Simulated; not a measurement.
# Which site? S in place of O in random fluorite-type (Ti, Sn, Zr)O2 solid solution (96 atoms), part 2 of 3

Aim: make S in place of O at several sites of random fluorite-type (Ti, Sn, Zr)O2 solid solution (96 atoms), relax each, and compare their energies.

Kohn-Sham DFT, PBE, PAW (set soft_2), plane waves.

The cell: 12 Zr, 64 O, 12 Ti and 8 Sn. Sampling is at Γ alone, for a cell whose shortest periodic width is 10 Å.

So far. Step 2 (Single point at the start): The r.m.s. force at the start is 1.0 eV/Å. Step 3 (Relaxation): The relaxation converged after 13 steps, 18.7 eV below its start, with a largest force component of 0.049 eV/Å.

### 4. Single point at the relaxed geometry

The electronic structure is read at the final geometry, in a run of its own.

Contents of input.yaml:

```yaml
crystal:
  lattice:
    - [9.966, 0.0, 0.0]
    - [0.0, 9.966, 0.0]
    - [0.0, 0.0, 9.966]
  atoms:
    - { symbol: Zr, position: [0.00724, 0.00053, 0.99709] }
    - { symbol: O, position: [0.12166, 0.16057, 0.13432] }
    - { symbol: O, position: [0.33576, 0.42385, 0.40457] }
    - { symbol: Ti, position: [0.99385, 0.25986, 0.23719] }
    - { symbol: O, position: [0.08083, 0.33179, 0.39001] }
    - { symbol: O, position: [0.38591, 0.10736, 0.1052] }
    [... 84 atom lines left out ...]
    - { symbol: Ti, position: [0.74766, 0.49013, 0.74473] }
    - { symbol: O, position: [0.92048, 0.67498, 0.90961] }
    - { symbol: O, position: [0.62092, 0.89887, 0.60578] }
    - { symbol: Sn, position: [0.75068, 0.76695, 0.50413] }
    - { symbol: O, position: [0.88053, 0.83617, 0.65319] }
    - { symbol: O, position: [0.66244, 0.59386, 0.88015] }
kpoints:
  mp_grid: { grid: [1, 1, 1] }
hamiltonian:
  xc: pbe
scf:
  occupations: { method: fixed }
output:
  forces: true
  stress: true
  populations: true
  dos:
    method: { smearing: { sigma: 0.1 } }
    de: 0.1
    projected: { site_lists: { O: [O], Sn: [Sn], Ti: [Ti], Zr: [Zr] } }
  eigenvalues: true
  write_density: true
  write_potential: true
  volumetric_format: npy
```

Launch:

```console
dft run input.yaml --threads 4 --pin off --max-ram 8192MiB --backend cpu --events-out ev --progress --plain --runs-dir out
```

Output:

```text
[...]
Crystal: 96 atoms, lattice volume = 989.835 Å³
Basis set: ecut = 420 eV, 19381 PW (Γ), exchange–correlation on 144×144×144 points (8 copies of the dense FFT grid, shifted against one another)
Bands: 488, of which v1, the nominal top of the filled ones, is band 392 counted from 1 (391 counted from 0)
Symmetry: 1 space group operations
[...]
k-points: 1
[...]
SCF iter   1: F=—  HF=-164810.657318 eV  |F-HF|=—  |Δ(HF+E_count)|=         —  Δρ=5.04e-3  dr2=2.40e-1  ethr=1.77e-3  ⟨swp⟩=4.0  Hψ=1632  notcnv=0  defer=89
[...]
SCF iter  10: F=-164810.635679 eV  HF=-164810.635679 eV  |F-HF|=2.46e-8  |Δ(HF+E_count)|=   2.30e-7  Δρ=2.98e-6  dr2=9.06e-8  ethr=1.28e-11  ⟨swp⟩=14.0  Hψ=3770  notcnv=0
SCF 1 converged in 10 iterations: F = -164810.635679 eV  dr2 = 9.06e-8
[...]
SCF converged after 10 iterations
Free energy (F): -164810.635679 eV
[...]
Internal energy: -164810.635679 eV  (E = F + TS)
E sigma→0 (E₀):  -164810.635679 eV
Fermi energy:    11.476678 eV
[...]
--- Forces (eV/Å), atoms counted from 1 ---
  atom   1  Zr     0.00707192     0.00701173    -0.00949256
  atom   2  O      0.00465032    -0.01057212    -0.00925954
  atom   3  O     -0.00362979     0.01050128     0.00665515
  atom   4  Ti    -0.02142835     0.00679978     0.03406110
  atom   5  O      0.00505763    -0.00754084     0.00724246
  atom   6  O      0.01293810     0.00687322     0.00335851
  atom   7  Zr    -0.01420585     0.01503098     0.00278979
  atom   8  O     -0.00790346     0.01109837    -0.02196979
  atom   9  O     -0.01095230     0.00335363     0.00068252
  atom  10  Sn    -0.01698409     0.00435906    -0.00429893
  atom  11  O      0.00258474     0.00681277     0.02476108
  atom  12  O      0.01571387    -0.01826377     0.01803616
  atom  13  Zr    -0.01116973     0.01525556    -0.01233773
  atom  14  O     -0.00468198    -0.01070081     0.00452607
[...]
atom  95  O      0.00177315    -0.00923528     0.00225716
  atom  96  O      0.01189439     0.04162606     0.01538181
  max |Σ_I F_I| component: 5.75e-5 eV/Å
--- Stress (GPa, compression-positive) ---
       11.233354       0.567714      -0.232045
        0.567714      19.870294       0.384747
       -0.232045       0.384747      10.309444
  P = ⅓ Tr σ = 13.8044 GPa (138.044 kbar)
--- Band table (eV) ---
[...]
--- Löwdin populations: 96 sites ---
  site symbol       q [e]
     0     Zr     10.5750
     1      O      6.7065
     2      O      6.6437
[...]
95      O      6.6397
  spilling = 0.004127 (of n_electrons = 784.000000)
```

Elapsed: 21 s, on 4 threads of Intel Xeon Platinum 8375C at 2.90GHz (Ice Lake), shared host; peak memory 1.8 GiB.

The run gave:

- free energy: -164810.6357 eV
- free energy per atom: -1716.7775 eV/atom
- SCF cycles: 10
- pressure: 13.8 GPa
- r.m.s. force component: 0.01414 eV/Å
- longest force: 0.05743 eV/Å
- Fermi energy: 11.48 eV
- gap (highest filled to lowest empty level): 2.45 eV
- spilling of the projection: 0.004127

Löwdin charges by element and coordination (they lack the spilled electrons, 0.034 e an atom on average):

```tsv
element	coordination	atoms	mean charge (e)	spread	least	most
O	all	64	-0.683	0.0425	-0.778	-0.592
O	3	22	-0.650	0.034	-0.718	-0.592
O	4	42	-0.700	0.0358	-0.778	-0.648
Sn	all	8	1.68	0.0123	1.66	1.70
Sn	6	1	1.69	0	1.69	1.69
Sn	7	6	1.68	0.0133	1.66	1.70
Sn	8	1	1.69	0	1.69	1.69
Ti	all	12	1.36	0.0123	1.34	1.39
Ti	6	2	1.36	0.0082	1.36	1.37
Ti	7	10	1.36	0.0129	1.34	1.39
Zr	all	12	1.43	0.0169	1.40	1.46
```

Density of states as counts of states in windows of 1 eV (from the Fermi level), total and the larger projections:

```tsv
from (eV)	to (eV)	total	O p	Ti d	Zr d
-14	-8	0.0	0.0	0.0	0.0
-8	-7	6.0	3.4	0.1	0.2
-7	-6	10.0	5.8	0.3	0.3
-6	-5	25.0	17.6	1.8	2.6
-5	-4	59.8	43.7	5.5	5.7
-4	-3	76.0	58.9	6.3	5.1
-3	-2	70.5	58.8	4.5	3.4
-2	-1	71.2	62.2	3.7	2.6
-1	0	63.6	58.7	1.8	1.5
0	1	1.9	1.8	0.0	0.0
1	2	0.0	0.0	0.0	0.0
2	3	18.0	1.9	13.8	0.8
3	4	44.4	6.0	31.6	3.5
4	5	51.8	8.5	20.1	17.1
```

With fixed occupations the program's Fermi level is the highest filled level; weight inside the gap is the broadening of levels at its edges.

Between -26 and -14 eV lie 264 more states.

The levels nearest the highest filled one (over half full), pooled over k-points and spins:

```tsv
level less the highest filled one (eV)	occupation
-0.225	2
-0.213	2
-0.147	2
-0.109	2
-0.0617	2
0	2
2.45	0
2.68	0
2.74	0
2.76	0
2.81	0
2.83	0
```

Valence density in the ac plane at fractional y = 0.001, with atoms of Zr and Ti and Sn within 0.2 Å of it. It is the smooth field of the valence electrons, not physical close to the nuclei.

Ten steps, logarithmic in the rise over the least value, from '0' (0 e/Å³) to '9' (13 e/Å³), each cell a mean:
```
7752100000137998421000122357
6532210000125786321101233345
2222221111123443222112233222
0012222222221111112344332210
0001357642211000012567632100
0001489862110000013677751000
0001489862100000013677741000
0011356642210000112456532100
1112222333321111122223333211
4322211233322332222111233223
7642110122335764221001223346
7763100011247997311000111367
7753110000147996322110011257
6532221000135664333210011235
2222321111233322233321112222
0012223332333211123344322110
0001246664333210012567642100
0000367775322100002677752000
0001267775211000002577752000
0001245653110000012356532100
0112233322211001123222222211
3322322111222211233211112223
7642221001123454222110011246
7763110000136887421100011367
```
Columns run along a (10.0 Å), rows up along c (10.0 Å). Atoms in or near the plane, at fractional coordinates: Zr at (0.01, 0.00), Zr at (0.25, 0.24), Zr at (0.01, 0.50), Ti at (0.23, 0.74), Sn at (0.50, 0.97), Zr at (0.76, 0.25), Sn at (0.48, 0.49), Zr at (0.75, 0.75).

Electrostatic potential energy in the ac plane at fractional y = 0.001, with atoms of Zr and Ti and Sn within 0.2 Å of it. With pseudopotentials it is smooth inside the atoms' cores, unlike the true potential.

Ten even steps from '_' (-57 eV) to '@' (17 eV), each cell a mean:
```
____==%%@@@@@@@@@@@@%%##%%@@@@@@##%%@@@@@@@@@@@@@@%%==__
--==##%%@@@@@@@@@@@@@@####@@@@####%%@@@@@@@@@@@@@@%%##==
##%%%%@@@@@@@@@@@@@@@@@@########%%@@@@@@@@@@@@@@@@@@%%%%
@@@@@@@@@@%%%%%%%%@@@@@@@@@@%%@@@@@@@@%%##**##%%@@@@@@@@
@@@@@@@@##++++++##%%@@@@@@@@@@@@@@@@%%++::..--##%%@@@@@@
@@@@@@%%**==--==++%%@@@@@@@@@@@@@@%%##::______++%%@@@@@@
@@@@@@%%**======++%%@@@@@@@@@@@@@@@@##--____..**%%@@@@@@
@@@@@@@@%%**++++##%%@@@@@@@@@@@@@@@@%%**====++%%@@@@@@@@
%%@@@@@@@@%%%%%%@@@@@@@@@@@@@@@@@@@@@@%%%%%%%%@@@@@@@@@@
**##%%@@@@@@@@@@@@@@@@%%%%####%%@@@@@@@@@@@@@@@@@@@@%%##
..::**%%@@@@@@@@@@@@@@####%%%%##%%@@@@@@@@@@@@@@@@%%**::
____==##@@@@@@@@@@@@%%##@@@@@@%%##@@@@@@@@@@@@@@@@##==__
__..==%%@@@@@@@@@@@@%%##%%@@@@%%##@@@@@@@@@@@@@@@@%%==__
==++##%%@@@@@@@@@@@@@@##########%%@@@@@@@@@@@@@@@@%%##++
%%%%@@@@@@@@@@@@@@@@@@@@%%%%%%%%@@@@@@@@@@@@@@@@@@@@@@%%
@@@@@@@@@@%%######%%@@@@@@@@@@@@@@@@@@%%##**##%%@@@@@@@@
@@@@@@@@%%**--::--##%%@@@@@@@@@@@@@@%%++::..::**%%@@@@@@
@@@@@@@@##--______==%%@@@@@@@@@@@@@@##--______==##@@@@@@
@@@@@@@@##--______++%%@@@@@@@@@@@@@@%%==____..++%%@@@@@@
@@@@@@@@%%**==--==##%%@@@@@@@@@@@@@@%%##++==++##%%@@@@@@
@@@@@@@@@@%%%%##%%%%@@@@@@@@@@@@@@@@@@@@%%%%%%@@@@@@@@@@
**##%%@@@@@@@@@@@@@@@@@@@@%%%%@@@@@@@@@@@@@@@@@@@@@@%%##
..--**%%@@@@@@@@@@@@@@%%########%%@@@@@@@@@@@@@@@@%%**--
____==##@@@@@@@@@@@@@@####@@@@%%##%%@@@@@@@@@@@@@@##==__
```
Columns run along a (10.0 Å; values clipped at the 3rd and 97th percentile), rows up along c (10.0 Å). Atoms in or near the plane, at fractional coordinates: Zr at (0.01, 0.00), Zr at (0.25, 0.24), Zr at (0.01, 0.50), Ti at (0.23, 0.74), Sn at (0.50, 0.97), Zr at (0.76, 0.25), Sn at (0.48, 0.49), Zr at (0.75, 0.75).

Between filled and empty levels lie 2.45 eV at Γ alone; the mesh holds the band edges only if they fold onto it, so the gap at this level can be narrower or closed, while semilocal functionals tend to narrow gaps against experiment. Mean Löwdin charges: O -0.68, Sn +1.68, Ti +1.36, Zr +1.43 e (they miss 0.41 % of the electrons, so they add up to more than the cell's charge). The largest share in the top eV of filled states is O p (93 % of the projected weight), and in the lowest eV of empty states Ti d (77 % of the projected weight).

### 5. S on a site of O, site O92

The site has 3 bonded neighbours (Ti2Sn) at 2.00 Å on average, by cutoffs that count no bonds between two metal atoms or like ions. The change is made in the relaxed cell and the atoms are relaxed again, with spin allowed.

Contents of input.yaml:

```yaml
crystal:
  lattice:
    - [9.966, 0.0, 0.0]
    - [0.0, 9.966, 0.0]
    - [0.0, 0.0, 9.966]
  atoms:
    [... atom lines 1 to 88 left out ...]
    - { symbol: O, position: [0.61364, 0.84773, 0.85352] }
    - { symbol: O, position: [0.89578, 0.58011, 0.67306] }
    - { symbol: Ti, position: [0.74766, 0.49013, 0.74473] }
    - { symbol: S, position: [0.92048, 0.67498, 0.90961], spin: 0.6 }
    - { symbol: O, position: [0.62092, 0.89887, 0.60578] }
    - { symbol: Sn, position: [0.75068, 0.76695, 0.50413] }
    - { symbol: O, position: [0.88053, 0.83617, 0.65319] }
    [... atom lines 96 to 96 left out ...]
magnetization:
  spin_polarized: true
kpoints:
  mp_grid: { grid: [1, 1, 1] }
hamiltonian:
  xc: pbe
scf:
  occupations: { method: fermi_dirac, width: 0.025 }
  lower_state_search: "off"
output:
  forces: true
  eigenvalues: true
relax:
  f_tol: 0.05
  max_steps: 90
```

Output:

```text
[...]
Crystal: 96 atoms, lattice volume = 989.835 Å³
Basis set: ecut = 420 eV, 19381 PW (Γ), exchange–correlation on 144×144×144 points (8 copies of the dense FFT grid, shifted against one another)
Bands: 490, of which v1, the nominal top of the filled ones, is band 392 counted from 1 (391 counted from 0)
Symmetry: 1 space group operations
[...]
k-points: 1
[...]
Starting moments: Σ|m| = 2.4 μB on 4 of 96 sites
[...]
SCF iter   1: F=—  HF=-165156.137390 eV  |F-HF|=—  |Δ(HF+E_count)|=         —  Δρ=4.07e-2 (↑3.74e-2 ↓4.07e-2)  dr2=7.97e1  dr2_m=6.90e-1  M=0.000 μB ∫|m|=0.548 μB  β_m=0.30  ethr=3.10e-3  ⟨swp⟩=5.0  Hψ=3851  notcnv=0  defer=4
[...]
spin=Collinear: Resta preconditioning applied to the charge; magnetization (m = ρ↑ − ρ↓) channel mixes plain (no charge-response kernel on spin).
SCF iter   2: F=—  HF=-165145.404940 eV  |F-HF|=—  |Δ(HF+E_count)|=    1.07e1  Δρ=2.67e-2 (↑2.52e-2 ↓2.67e-2)  dr2=3.28e1  dr2_m=3.83e-1  M=0.000 μB ∫|m|=0.357 μB  β_m=0.30  ethr=3.10e-3  ⟨swp⟩=3.5  Hψ=1761  notcnv=0  defer=187
SCF iter   3: F=—  HF=-165139.213297 eV  |F-HF|=—  |Δ(HF+E_count)|=    6.19e0  Δρ=1.34e-2 (↑1.29e-2 ↓1.34e-2)  dr2=5.17e0  dr2_m=2.02e-1  M=0.000 μB ∫|m|=0.265 μB  β_m=0.30  ethr=3.10e-3  ⟨swp⟩=3.0  Hψ=2324  notcnv=0  defer=188
[...]
SCF iter   7: F=—  HF=-165138.863890 eV  |F-HF|=—  |Δ(HF+E_count)|=   3.07e-2  Δρ=1.48e-3 (↑1.44e-3 ↓1.48e-3)  dr2=9.52e-3  dr2_m=1.61e-2  M=0.000 μB ∫|m|=0.093 μB  β_m=0.30  ethr=6.12e-6  ⟨swp⟩=2.0  Hψ=1375  notcnv=0  defer=187
[...]
spin-set hold released at iteration 7 (site moments contracting): the magnetisation degrees of freedom join the quasi-Newton model from the next iteration; the mixer history was flushed
SCF iter   8: F=—  HF=-165138.868961 eV  |F-HF|=—  |Δ(HF+E_count)|=   5.07e-3  Δρ=1.08e-3 (↑1.06e-3 ↓1.08e-3)  dr2=5.55e-3  dr2_m=8.66e-3  M=0.000 μB ∫|m|=0.073 μB  β_m=0.65  ethr=1.21e-6  ⟨swp⟩=1.5  Hψ=794  notcnv=0  defer=187
[...]
SCF iter  12: F=-165138.878678 eV  HF=-165138.878679 eV  |F-HF|=1.28e-6  |Δ(HF+E_count)|=   4.93e-5  Δρ=2.01e-5 (↑2.01e-5 ↓1.99e-5)  dr2=1.48e-5  dr2_m=1.31e-7  M=0.000 μB ∫|m|=0.000 μB  ethr=7.97e-9  ⟨swp⟩=12.5  Hψ=5312  notcnv=0
WARN: the starting moments were not kept: the SCF closed with an absolute magnetisation of 4.2e-4 μB, where they sum to 2.4 μB in size (4 sites). That is at most 0.1 of that sum. Measured as dr2_m measures the in/out step, that magnetisation stands 5.5e-9 eV from none, [...]
SCF 1 converged in 12 iterations: F = -165138.878678 eV  dr2 = 1.48e-5
[...]
relax step   1: F+E_penalty+E_count = -165138.87867786 eV  Δ(F+E_penalty+E_count) = +0.000e0 eV  max|allowed force component| = 8.850e0 eV/Å  Δτ_max = 0.0000 Å  (12 SCF iters, dr2 threshold 6.25e-5 eV, accepted)
[... from here on, the SCF cycles and remarks between the steps are left out ...]
relax step   2: F+E_penalty+E_count = -165141.70312738 eV  Δ(F+E_penalty+E_count) = -2.824e0 eV  max|allowed force component| = 2.781e0 eV/Å  Δτ_max = 0.1948 Å  (7 SCF iters, dr2 threshold 1.00e-4 eV, accepted)
relax step   3: F+E_penalty+E_count = -165142.13295850 eV  Δ(F+E_penalty+E_count) = -4.298e-1 eV  max|allowed force component| = 2.371e0 eV/Å  Δτ_max = 0.2000 Å  (7 SCF iters, dr2 threshold 1.00e-4 eV, accepted)
relax step   4: F+E_penalty+E_count = -165142.61150700 eV  Δ(F+E_penalty+E_count) = -4.785e-1 eV  max|allowed force component| = 7.001e-1 eV/Å  Δτ_max = 0.0623 Å  (6 SCF iters, dr2 threshold 1.00e-4 eV, accepted)
relax step   5: F+E_penalty+E_count = -165142.66922545 eV  Δ(F+E_penalty+E_count) = -5.772e-2 eV  max|allowed force component| = 2.294e-1 eV/Å  Δτ_max = 0.0289 Å  (5 SCF iters, dr2 threshold 4.27e-5 eV, accepted)
relax step   6: F+E_penalty+E_count = -165142.71189477 eV  Δ(F+E_penalty+E_count) = -4.267e-2 eV  max|allowed force component| = 1.611e-1 eV/Å  Δτ_max = 0.0317 Å  (7 SCF iters, dr2 threshold 4.59e-6 eV, accepted)
relax step   7: F+E_penalty+E_count = -165142.77512261 eV  Δ(F+E_penalty+E_count) = -6.323e-2 eV  max|allowed force component| = 3.815e-1 eV/Å  Δτ_max = 0.1080 Å  (9 SCF iters, dr2 threshold 2.79e-6 eV, accepted)
relax step   8: F+E_penalty+E_count = -165142.76007406 eV  Δ(F+E_penalty+E_count) = +1.505e-2 eV  max|allowed force component| = 4.394e-1 eV/Å  Δτ_max = 0.2000 Å  (7 SCF iters, dr2 threshold 7.18e-5 eV, rejected (line search))
relax step   9: F+E_penalty+E_count = -165142.82929048 eV  Δ(F+E_penalty+E_count) = -5.417e-2 eV  max|allowed force component| = 1.352e-1 eV/Å  Δτ_max = 0.0983 Å  (10 SCF iters, accepted)
relax step  10: F+E_penalty+E_count = -165142.82093150 eV  Δ(F+E_penalty+E_count) = +8.359e-3 eV  max|allowed force component| = 6.217e-1 eV/Å  Δτ_max = 0.0777 Å  (10 SCF iters, rejected (line search))
relax step  11: F+E_penalty+E_count = -165142.83185124 eV  Δ(F+E_penalty+E_count) = -2.561e-3 eV  max|allowed force component| = 2.258e-1 eV/Å  Δτ_max = 0.0380 Å  (10 SCF iters, accepted)
relax step  12: F+E_penalty+E_count = -165142.84515648 eV  Δ(F+E_penalty+E_count) = -1.331e-2 eV  max|allowed force component| = 7.010e-2 eV/Å  Δτ_max = 0.0500 Å  (6 SCF iters, dr2 threshold 6.40e-6 eV, accepted)
relax step  13: F+E_penalty+E_count = -165142.83981666 eV  Δ(F+E_penalty+E_count) = +5.340e-3 eV  max|allowed force component| = 1.944e-1 eV/Å  Δτ_max = 0.0750 Å  (10 SCF iters, rejected (line search))
relax step  14: F+E_penalty+E_count = -165142.84739836 eV  Δ(F+E_penalty+E_count) = -2.242e-3 eV  max|allowed force component| = 3.138e-2 eV/Å  Δτ_max = 0.0245 Å  (9 SCF iters, accepted)
SCF converged after 9 iterations
Magnetization: 0.0000 μB (392.0000 up, 392.0000 down)
Absolute magnetization: 0.0000 μB (∫|ρ↑−ρ↓|, with the PAW one-centre terms)
[...]
Per-site moments (μB) at R_I (Å): [(3.718406e-9, 0.823226), (1.670261e-9, 0.787428), (-4.341477e-9, 0.782008), (3.942901e-9, 0.777659), (7.418624e-9, 0.783854), [...]
Free energy (F): -165142.847398 eV
[...]
Internal energy: -165142.847398 eV  (E = F + TS)
E sigma→0 (E₀):  -165142.847398 eV
Fermi energy:    13.170535 eV
[...]
Σ components = -165142.847398   (vs F -165142.847398, Δ=0.00e0)
--- Forces (eV/Å), atoms counted from 1 ---
  atom   1  Zr     0.00548830     0.00133385    -0.00431068
  atom   2  O     -0.00478264     0.00252333    -0.00057923
  atom   3  O     -0.00662798     0.00787432    -0.00964818
  atom   4  Ti    -0.00636651    -0.00126263     0.00900881
[...]
atom  96  O      0.00138344     0.00194976     0.00890786
  max |Σ_I F_I| component: 5.92e-5 eV/Å
--- Band table (eV) ---
[...]
--- Relaxed structure (14 steps of the walk, 11 accepted, 0 SCFs on fresh bases) ---
  F+E_penalty+E_count = -165142.84739836 eV   max|allowed force component| = 3.138e-2 eV/Å
  atoms:
    - { symbol: Zr, position: [-0.00150662, 0.000120724, 0.995995] }
    - { symbol: O, position: [0.121533, 0.155040, 0.133220] }
    - { symbol: O, position: [0.332439, 0.418079, 0.405060] }
    - { symbol: Ti, position: [0.997217, 0.253106, 0.241004] }
[...]
- { symbol: O, position: [0.654434, 0.593570, 0.882355] }
```

Wall time 6.3 min (4 threads); peak memory 2.9 GiB.

The program notes that starting moments were not kept.

The relaxation converged after 14 steps, 3.97 eV below its start, with a largest force component of 0.031 eV/Å.

The surroundings of the S atom, after relaxation, nearest first, numbered as they follow in the input and with coordinates relative to it.

```tsv
atom	x	y	z	distance (Å)	bonds
S92	0.00	0.00	0.00	0.00	5
Ti25	0.75	-2.02	0.80	2.29	8
Sn82	-2.05	0.77	0.74	2.31	7
Ti40	0.82	0.51	-2.15	2.36	7
O48	2.06	-1.08	-0.52	2.38	4
O41	1.72	1.68	-0.88	2.56	4
O78	-0.47	-1.17	2.23	2.56	3
O87	-1.06	2.36	-0.24	2.59	3
O90	-0.31	-1.05	-2.55	2.78	3
O63	-0.58	-2.72	-0.29	2.79	4
O83	-0.61	1.60	2.23	2.81	4
```

The largest move is 0.42 Å, by Ti40.

### 6. S on a site of O, site O95

The site has 4 bonded neighbours (Zr2TiSn) at 2.23 Å on average. 

Input and log are left out; they have the form of those shown for this kind of step.

Elapsed: 5.9 min, on 4 threads of Intel Xeon Platinum 8375C at 2.90GHz (Ice Lake), shared host; peak memory 2.9 GiB; 22 min of CPU time.

The relaxation converged after 14 steps, 3.62 eV below its start, with a largest force component of 0.035 eV/Å.

### 7. S on a site of O, site O72

The site has 4 bonded neighbours (ZrTiSn2) at 2.14 Å on average. 

Input and log are left out; they have the form of those shown for this kind of step.

Elapsed: 6.2 min, on 4 threads of Intel Xeon Platinum 8375C at 2.90GHz (Ice Lake), shared host; peak memory 2.9 GiB; 23 min of CPU time.

The relaxation converged after 13 steps, 3.83 eV below its start, with a largest force component of 0.043 eV/Å.

The surroundings of the S atom, after relaxation, nearest first, numbered as they follow in the input and with coordinates relative to it.

```tsv
atom	x	y	z	distance (Å)	bonds
S72	0.00	0.00	0.00	0.00	4
Sn49	-1.20	-1.82	0.72	2.29	6
Sn58	1.66	1.38	0.92	2.35	7
Ti64	-1.02	1.34	-1.67	2.37	7
O65	0.31	2.35	-0.65	2.46	4
Zr67	1.34	-1.37	-1.69	2.56	8
O50	0.00	-0.03	2.65	2.65	2
O62	-0.15	0.05	-2.69	2.69	4
O20	-2.52	0.26	-1.03	2.74	3
O68	2.79	0.27	-0.56	2.86	4
O6	-2.39	-0.44	1.70	2.97	4
O89	-0.01	-2.91	-0.63	2.98	4
```

The largest move is 0.54 Å, by O20.

(Continued in part 3 of 3.)

[Long decimals in the printed logs are rounded to 6 places.]

[Logs are printed without paths, hosts, clocks, repeated set-up lines and the standing remarks that a program may print on its own settings, such as how far it seeks lower states.]

[Hosts, paths, dates, database ids (printed as entryN), source tags and the programs' standing remarks are cut or masked in the printed files.]
